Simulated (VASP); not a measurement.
# Which phase of TiO2 is lowest?, part 2 of 3

Which of 6 structures of TiO2 is lowest in energy, and does the functional change the order? Phases are named by their space groups. The structure below is that of the Pbca phase.

VASP 6.6.1, plane waves and PAW; the level of theory is named at each step.

So far. Step 3 (Energy at another level, r2SCAN): The run ends at a pressure of 8.51 GPa, with forces up to 0.13 eV/Å.

### 4. Energy at another level, r2SCAN+rVV10

The relaxed cell is held, and its energy is taken at another level.

Level: r2SCAN with rVV10, no spin polarisation; plane waves and PAW (Ti_sv, O).

INCAR reads:

```
SYSTEM = TiO2
PREC = Accurate
ENCUT = 520
EDIFF = 1E-06
NELM = 100
ISMEAR = 0
SIGMA = 0.02
LREAL = Auto
ALGO = Normal
METAGGA = R2SCAN
LUSE_VDW = .TRUE.
IVDW_NL = 2
BPARAM = 11.95
CPARAM = 0.0093
LASPH = .TRUE.
NBANDS = 120
LORBIT = 11
LWAVE = .FALSE.
LCHARG = .FALSE.
KPAR = 4
```

POSCAR reads:

```
TiO2
1.0
    5.0865912503      0.0000000000      0.0000000000
    0.0000000000      9.0997333810      0.0000000000
    0.0000000000      0.0000000000      5.3956421999
Ti O
8 16
Direct
    0.1390501772      0.1288841405      0.9021445649
    0.6390501772      0.3711158595      0.0978554351
    0.8609498228      0.6288841405      0.5978554351
    0.3609498228      0.8711158595      0.4021445649
    0.8609498228      0.8711158595      0.0978554351
    0.3609498228      0.6288841405      0.9021445649
    0.1390501772      0.3711158595      0.4021445649
    0.6390501772      0.1288841405      0.5978554351
    0.4656290892      0.2302604606      0.8904757285
    0.9656290892      0.2697395394      0.1095242715
    0.5343709108      0.7302604606      0.6095242715
    0.0343709108      0.7697395394      0.3904757285
    0.5343709108      0.7697395394      0.1095242715
    0.0343709108      0.7302604606      0.8904757285
    0.4656290892      0.2697395394      0.3904757285
    0.9656290892      0.2302604606      0.6095242715
    0.8150176361      0.0104565634      0.8513644209
    0.3150176361      0.4895434366      0.1486355791
    0.1849823639      0.5104565634      0.6486355791
    0.6849823639      0.9895434366      0.3513644209
    0.1849823639      0.9895434366      0.1486355791
    0.6849823639      0.5104565634      0.8513644209
    0.8150176361      0.4895434366      0.3513644209
    0.3150176361      0.0104565634      0.6486355791
```

KPOINTS reads:

```
Automatic mesh
0
Gamma
5 3 5
0 0 0
```

Potentials, in the order of the species: Ti_sv and O (LDA family, release 64).

Started as:

```
> mpirun -np 4 vasp_std
```

The log of the run:

```text
[banner, memory and clock lines left out]
running    4 mpi-ranks, on    1 nodes
[...]
|                                                                             |
|               ----> ADVICE to this user running VASP <----                  |
|                                                                             |
|     You have switched on vdW-DFT.                                           |
|     This routine was written and supplied by Jiri Klimes. We recommend      |
|     that you carefully read and cite the following publications:            |
|       J. Klimes, D.R. Bowler, A. Michelides                                 |
|          J. Phys.: Cond Matt. 22 022201 (2010)                              |
|       J. Klimes, D.R. Bowler, A. Michelides                                 |
|          Phys. Rev. B. 83, 195131 (2011)                                    |
|     and references therein.                                                 |
|                                                                             |

 [... a notice as in an earlier step ...]

 LDA part: xc-table for (None), standard interpolation
 POSCAR, INCAR and KPOINTS ok, starting setup
[...]
entering main loop
       N       E                     dE             d eps       ncg     rms          rms(c)
Total rVV10 correction in eV:      4.4932651   192.0452646
Total rVV10 correction in eV:      4.4932651   192.0452646
Total rVV10 correction in eV:      4.4932651   192.0452646
Total rVV10 correction in eV:      4.4932651   192.0452646
DAV:   1     0.249126533608E+04    0.24913E+04   -0.94241E+04  4320   0.195E+03
DAV:   2    -0.398787955412E+03   -0.28901E+04   -0.27363E+04  4328   0.626E+02
DAV:   3    -0.107537624319E+04   -0.67659E+03   -0.65263E+03  5064   0.268E+02
DAV:   4    -0.113624474135E+04   -0.60868E+02   -0.60666E+02  6504   0.859E+01
DAV:   5    -0.114045362889E+04   -0.42089E+01   -0.42066E+01  6808   0.178E+01    0.650E+01
Total rVV10 correction in eV:      4.7712901   192.0452617
Total rVV10 correction in eV:      4.7712901   192.0452617
Total rVV10 correction in eV:      4.7712901   192.0452617
Total rVV10 correction in eV:      4.7712901   192.0452617
DAV:   6    -0.100905984818E+04    0.13139E+03   -0.27917E+02  5912   0.104E+02    0.178E+01
Total rVV10 correction in eV:      4.8138749   192.0452632
Total rVV10 correction in eV:      4.8138749   192.0452632
Total rVV10 correction in eV:      4.8138749   192.0452632
Total rVV10 correction in eV:      4.8138749   192.0452632
DAV:   7    -0.101277342864E+04   -0.37136E+01   -0.24964E+01  5288   0.180E+01    0.119E+01
Total rVV10 correction in eV:      4.8774291   192.0452630
Total rVV10 correction in eV:      4.8774291   192.0452630
Total rVV10 correction in eV:      4.8774291   192.0452630
Total rVV10 correction in eV:      4.8774291   192.0452630
[...]
DAV:  10    -0.101342380395E+04   -0.65110E-01   -0.48748E-01  5576   0.410E+00    0.182E+00
Total rVV10 correction in eV:      4.9097349   192.0452629
Total rVV10 correction in eV:      4.9097349   192.0452629
Total rVV10 correction in eV:      4.9097349   192.0452629
Total rVV10 correction in eV:      4.9097349   192.0452629
DAV:  11    -0.101338862997E+04    0.35174E-01   -0.25445E-01  5608   0.273E+00    0.369E-01
Total rVV10 correction in eV:      4.9092752   192.0452629
Total rVV10 correction in eV:      4.9092752   192.0452629
Total rVV10 correction in eV:      4.9092752   192.0452629
Total rVV10 correction in eV:      4.9092752   192.0452629
DAV:  12    -0.101338811928E+04    0.51069E-03   -0.79235E-03  5208   0.365E-01    0.350E-01
Total rVV10 correction in eV:      4.9078084   192.0452629
Total rVV10 correction in eV:      4.9078084   192.0452629
Total rVV10 correction in eV:      4.9078084   192.0452629
Total rVV10 correction in eV:      4.9078084   192.0452629
DAV:  13    -0.101338699931E+04    0.11200E-02   -0.77197E-03  5784   0.397E-01    0.784E-02
Total rVV10 correction in eV:      4.9077677   192.0452629
Total rVV10 correction in eV:      4.9077677   192.0452629
Total rVV10 correction in eV:      4.9077677   192.0452629
Total rVV10 correction in eV:      4.9077677   192.0452629
DAV:  14    -0.101338706002E+04   -0.60703E-04   -0.49481E-04  5488   0.972E-02    0.900E-02
Total rVV10 correction in eV:      4.9077029   192.0452629
Total rVV10 correction in eV:      4.9077029   192.0452629
Total rVV10 correction in eV:      4.9077029   192.0452629
Total rVV10 correction in eV:      4.9077029   192.0452629
DAV:  15    -0.101338705168E+04    0.83354E-05   -0.69949E-05  6096   0.344E-02    0.625E-02
Total rVV10 correction in eV:      4.9078180   192.0452629
Total rVV10 correction in eV:      4.9078180   192.0452629
Total rVV10 correction in eV:      4.9078180   192.0452629
Total rVV10 correction in eV:      4.9078180   192.0452629
DAV:  16    -0.101338702459E+04    0.27092E-04   -0.85761E-05  5880   0.411E-02    0.252E-02
Total rVV10 correction in eV:      4.9078174   192.0452629
Total rVV10 correction in eV:      4.9078174   192.0452629
Total rVV10 correction in eV:      4.9078174   192.0452629
Total rVV10 correction in eV:      4.9078174   192.0452629
DAV:  17    -0.101338702651E+04   -0.19180E-05   -0.97737E-06  4584   0.146E-02    0.221E-02
Total rVV10 correction in eV:      4.9078971   192.0452629
Total rVV10 correction in eV:      4.9078971   192.0452629
Total rVV10 correction in eV:      4.9078971   192.0452629
Total rVV10 correction in eV:      4.9078971   192.0452629
DAV:  18    -0.101338702456E+04    0.19498E-05   -0.70272E-06  3560   0.101E-02    0.106E-02
Total rVV10 correction in eV:      4.9079144   192.0452629
Total rVV10 correction in eV:      4.9079144   192.0452629
Total rVV10 correction in eV:      4.9079144   192.0452629
Total rVV10 correction in eV:      4.9079144   192.0452629
DAV:  19    -0.101338702383E+04    0.73054E-06   -0.11431E-06  2288   0.493E-03
Total rVV10 correction in eV:      4.9079964   192.0452629
Total rVV10 correction in eV:      4.9079964   192.0452629
Total rVV10 correction in eV:      4.9079964   192.0452629
Total rVV10 correction in eV:      4.9079964   192.0452629
Total rVV10 correction in eV:      4.9079355   192.0452629
Total rVV10 correction in eV:      4.9079355   192.0452629
Total rVV10 correction in eV:      4.9079355   192.0452629
Total rVV10 correction in eV:      4.9079355   192.0452629
   1 F= -.10133870E+04 E0= -.10133870E+04  d E =-.817218E-21
```

Wall time 12 min (4 MPI ranks of Intel Xeon Platinum 8488C (Sapphire Rapids), shared host); peak memory 3.8 GiB.

OUTCAR, selected parts (step 4):

```text
  LATTYP: Found a simple orthorhombic cell.
 ALAT       =     5.0865912503
 B/A-ratio  =     1.0607579682
 C/A-ratio  =     1.7889649341

 Subroutine GETGRP returns: Found  8 space group operations
 (whereof  2 operations were pure point group operations)

The static configuration has the point symmetry S_2 .
 The point group associated with its full space group is D_2h.

 Found     18 irreducible k-points:

   dimension x,y,z NGX =    40 NGY =   70 NGZ =   40
   dimension x,y,z NGXF=    80 NGYF=  140 NGZF=   80

   ENCUT  =  520.0 eV  38.22 Ry    6.18 a.u.   9.46 16.92 10.03*2*pi/ulx,y,z

   NELECT =     192.0000    total number of electrons

 E-fermi :   4.2860

 k-point     1 :       0.0000    0.0000    0.0000
  band No.  band energies     occupation
    ...
     92       3.5757      2.00000
     93       3.6427      2.00000
     94       3.9270      2.00000
     95       3.9833      2.00000
     96       4.1599      2.00000
     97       6.9300      0.00000
     98       7.3885      0.00000
     99       7.5417      0.00000
    100       7.5582      0.00000
    101       7.5622      0.00000
    ...

 k-point     2 :       0.2000    0.0000    0.0000
  band No.  band energies     occupation
    ...
     92       3.4904      2.00000
     93       3.5037      2.00000
     94       3.8348      2.00000
     95       3.9830      2.00000
     96       4.0353      2.00000
     97       6.9818      0.00000
     98       7.4166      0.00000
     99       7.4739      0.00000
    100       7.4931      0.00000
    101       7.6472      0.00000
    ...

  Total       11.6315452     10.8493927     10.9808327      0.0000000      0.0000000      0.0000000
  in kB       74.6189860     69.6013013     70.4445186      0.0000000      0.0000000      0.0000000
  external PRESSURE =      71.5549353 kB  Pullay stress =       0.0000000 kB

 POSITION                                       TOTAL-FORCE (eV/Angst)
 -----------------------------------------------------------------------------------
      0.70729      1.17281      4.86765         0.000119      0.055626     -0.029992
      3.25059      3.37706      0.52799         0.000119     -0.055626      0.029992
      4.37930      5.72268      3.22581        -0.000119      0.055626      0.029992
      1.83600      7.92692      2.16983        -0.000119     -0.055626     -0.029992
      4.37930      7.92692      0.52799        -0.000119     -0.055626      0.029992
      1.83600      5.72268      4.86765        -0.000119      0.055626     -0.029992
      0.70729      3.37706      2.16983         0.000119     -0.055626     -0.029992
      3.25059      1.17281      3.22581         0.000119      0.055626      0.029992
      2.36846      2.09531      4.80469         0.029673      0.067258     -0.048298
      4.91176      2.45456      0.59095         0.029673     -0.067258      0.048298
      2.71813      6.64518      3.28877        -0.029673      0.067258      0.048298
      0.17483      7.00442      2.10687        -0.029673     -0.067258     -0.048298
      2.71813      7.00442      0.59095        -0.029673     -0.067258      0.048298
      0.17483      6.64518      4.80469        -0.029673      0.067258     -0.048298
      2.36846      2.45456      2.10687         0.029673     -0.067258     -0.048298
      4.91176      2.09531      3.28877         0.029673      0.067258      0.048298
      4.14566      0.09515      4.59366        -0.089005     -0.063121     -0.099647
      1.60237      4.45471      0.80198        -0.089005      0.063121      0.099647
      0.94093      4.64502      3.49981         0.089005     -0.063121      0.099647
      3.48423      9.00458      1.89584         0.089005      0.063121     -0.099647
      0.94093      9.00458      0.80198         0.089005      0.063121      0.099647
      3.48423      4.64502      4.59366         0.089005     -0.063121     -0.099647
      4.14566      4.45471      1.89584        -0.089005      0.063121     -0.099647
      1.60237      0.09515      3.49981        -0.089005     -0.063121      0.099647
 -----------------------------------------------------------------------------------
    total drift:                                0.000000      0.000000     -0.000000

  FREE ENERGIE OF THE ION-ELECTRON SYSTEM (eV)
  ---------------------------------------------------
  free  energy   TOTEN  =     -1013.3870238276 eV

  energy  without entropy=    -1013.3870238276  energy(sigma->0) =    -1013.38702383

 total charge
# of ion       s       p       d       tot
------------------------------------------
    1        2.230   6.318   1.711  10.258
    2        2.230   6.318   1.711  10.258
    3        2.230   6.318   1.711  10.258
    4        2.230   6.318   1.711  10.258
    5        2.230   6.318   1.711  10.258
    6        2.230   6.318   1.711  10.258
    7        2.230   6.318   1.711  10.258
    8        2.230   6.318   1.711  10.258
    9        1.578   3.548   0.000   5.126
   10        1.578   3.548   0.000   5.126
   11        1.578   3.548   0.000   5.126
   12        1.578   3.548   0.000   5.126
   13        1.578   3.548   0.000   5.126
   14        1.578   3.548   0.000   5.126
   15        1.578   3.548   0.000   5.126
   16        1.578   3.548   0.000   5.126
   17        1.582   3.548   0.000   5.130
   18        1.582   3.548   0.000   5.130
   19        1.582   3.548   0.000   5.130
   20        1.582   3.548   0.000   5.130
   21        1.582   3.548   0.000   5.130
   22        1.582   3.548   0.000   5.130
   23        1.582   3.548   0.000   5.130
   24        1.582   3.548   0.000   5.130
--------------------------------------------------
tot         43.118 107.311  13.687 164.117

[... 2 parts as in an earlier step ...]

[... 7 further parts left out ...]
```

This run gave:

```
energy(sigma→0) of the program : -1013.3870 eV
stress, compression positive   : xx, yy, zz 7.46, 6.96, 7.04 GPa
```

The run ends at a pressure of 7.16 GPa, with forces up to 0.15 eV/Å.

[end of part 2 of 3]

[Lines on the potential files, build, host, timing and source positions are cut from VASP's logs without a mark.]

[Logs are printed without paths, hosts, clocks, repeated set-up lines and the standing remarks that a program may print on its own settings, such as how far it seeks lower states.]

[Hosts, paths, dates, database ids (printed as entryN), source tags and the programs' standing remarks are cut or masked in the printed files.]

[In band tables of VASP the shares of atoms and orbitals are scaled to a sum of 1 inside the atoms' spheres.]
